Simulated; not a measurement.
# Sn₄Se₃: start and end of a relaxation

The guess for Sn₄Se₃ was proposed by analogy with related compounds (Pm-3m, No. 221). Its size is a guess.

start.cif

```cif
data_structure
_symmetry_space_group_name_H-M 'P 1'
_symmetry_Int_Tables_number 1
_cell_length_a 5.7300
_cell_length_b 5.7300
_cell_length_c 5.7300
_cell_angle_alpha 90.000
_cell_angle_beta 90.000
_cell_angle_gamma 90.000
_cell_volume 188.13
loop_
_atom_site_label
_atom_site_type_symbol
_atom_site_fract_x
_atom_site_fract_y
_atom_site_fract_z
_atom_site_occupancy
Sn1 Sn 0.00000 0.00000 0.00000 1
Sn2 Sn 0.50000 0.00000 0.50000 1
Sn3 Sn 0.50000 0.50000 0.00000 1
Sn4 Sn 0.00000 0.50000 0.50000 1
Se1 Se 0.50000 0.00000 0.00000 1
Se2 Se 0.00000 0.50000 0.00000 1
Se3 Se 0.00000 0.00000 0.50000 1
```

Computed with DFT PBE, scalar-relativistic, plane waves, PAW. Cutoff 420 eV, Gaussian smearing, Γ-centred meshes. Cell and atoms relax first on a coarse mesh, the cell is then made exact in the group found at 0.06 to 0.08 Å, and last on a converged mesh; the steps can't lower the symmetry of their start. No spin polarisation.

end.cif

```cif
data_structure
_symmetry_space_group_name_H-M 'P 1'
_symmetry_Int_Tables_number 1
_cell_length_a 5.9834
_cell_length_b 5.9834
_cell_length_c 5.9834
_cell_angle_alpha 90.000
_cell_angle_beta 90.000
_cell_angle_gamma 90.000
_cell_volume 214.22
loop_
_atom_site_label
_atom_site_type_symbol
_atom_site_fract_x
_atom_site_fract_y
_atom_site_fract_z
_atom_site_occupancy
Sn1 Sn 0.00000 0.00000 0.00000 1
Sn2 Sn 0.50000 0.00000 0.50000 1
Sn3 Sn 0.50000 0.50000 0.00000 1
Sn4 Sn 0.00000 0.50000 0.50000 1
Se1 Se 0.50000 0.00000 0.00000 1
Se2 Se 0.00000 0.50000 0.00000 1
Se3 Se 0.00000 0.00000 0.50000 1
```

The symmetry stays Pm-3m (No. 221). The volume per atom grows by 13.9 %, from 26.9 to 30.6 Å³. The shortest distance goes from 2.87 Å (Sn–Se) to 2.99 Å (Sn–Se).

```json
{
 "Volume per atom": "30.60 Å³",
 "Density": "5.52 g/cm³",
 "Energy over the elements": "−0.19 eV/atom",
 "Gap on the 6×6×6 mesh of the 7-atom cell": "0 eV (a metal)"
}
```

The zero of energy is the elements' standard structures at the same level; no fitted shifts are applied. The references include grey tin.

The last run used Gaussian smearing of 0.10 eV. The reference form of Se is held partly by dispersion forces, which this level lacks. A structure relaxed within its symmetry needn't be a true minimum. Another cell of the same search, in P4/nmm, lies 115 meV/atom lower, so this cell isn't the stable form at this level.

Cost: 3 of the runs behind this (PBE cell relaxation; inputs of 7 to 14 atoms) took 43 s to 24 min of wall time each, on one thread of Intel Xeon at 2.5 GHz (Skylake/Cascade Lake). Launch command: `dft run input.yaml --threads 1 --pin off --max-ram 2560MiB --backend cpu --events-out ev --progress --plain --runs-dir out`. The hosts were shared, and the program was a development build.
